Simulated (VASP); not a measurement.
# H₂: harmonic vibrations of a molecule

H₂, molecule in box, 2 atoms in the cell. PBE, harmonic vibrations; PAW potentials H (PBE set).

## Input

INCAR.step1:
```
SYSTEM = H
PREC     = Accurate       ! precision mode
ENCUT    = 400            ! plane-wave cutoff, eV
EDIFF    = 1E-8           ! SCF threshold, eV
ISMEAR   = 0              ! smearing method
SIGMA    = 0.01           ! smearing width, eV
ISYM     = 0            
LREAL    = .False.        ! projectors in reciprocal space
LASPH    = .True.         ! aspherical terms in the spheres
NELM     = 100            ! most SCF steps
ALGO     = Normal         ! electronic algorithm
LWAVE    = .False.        ! write WAVECAR
LCHARG   = .False.        ! write CHGCAR
IBRION   = 2              ! ionic algorithm
NSW      = 60             ! ionic steps
ISIF     = 2              ! what is computed and relaxed
EDIFFG   = -0.005         ! ionic threshold
POTIM    = 0.5            ! step
```

INCAR.step2, as INCAR.step1 but for:
```
- IBRION = 2
- NSW = 60
- ISIF = 2
- EDIFFG = -0.005
- POTIM = 0.5
+ IBRION = 5
+ NFREE = 4
+ POTIM = 0.015
+ NSW = 1
```

KPOINTS:
```
k-points
0
Gamma
  1 1 1
```

POSCAR.step1:
```
H
1.0
   10.0000000000      0.0000000000      0.0000000000
    0.0000000000     10.0000000000      0.0000000000
    0.0000000000      0.0000000000     10.0000000000
H
2
Direct
    0.5332300000      0.4921800000      0.5199500000
    0.4693700000      0.5120200000      0.4868500000
```

Commands (each step's output is kept before the next begins):
```
cat potpaw_PBE.64/H/POTCAR > POTCAR
cp INCAR.step1 INCAR
cp POSCAR.step1 POSCAR
mpirun -np 4 vasp_gam > vasp.out
cp CONTCAR POSCAR
cp INCAR.step2 INCAR
mpirun -np 4 vasp_gam > vasp.out
```

## Result

- Vibrations (cm⁻¹; a negative value is imaginary): 4296
- Zero-point energy (eV): 0.266
- Translations and rotations, which should read zero (cm⁻¹): -28, -19, 0, 19, 41
- Vibrational entropy at 298 K (meV/K): 0.000
- Displaced cells: 24
- Ionic steps, all stages: 28
- Electronic steps, all stages: 411

VASP 6.6.1 took 118 s on 4 cores (Intel Xeon 6975P-C (Granite Rapids)), a shared host.
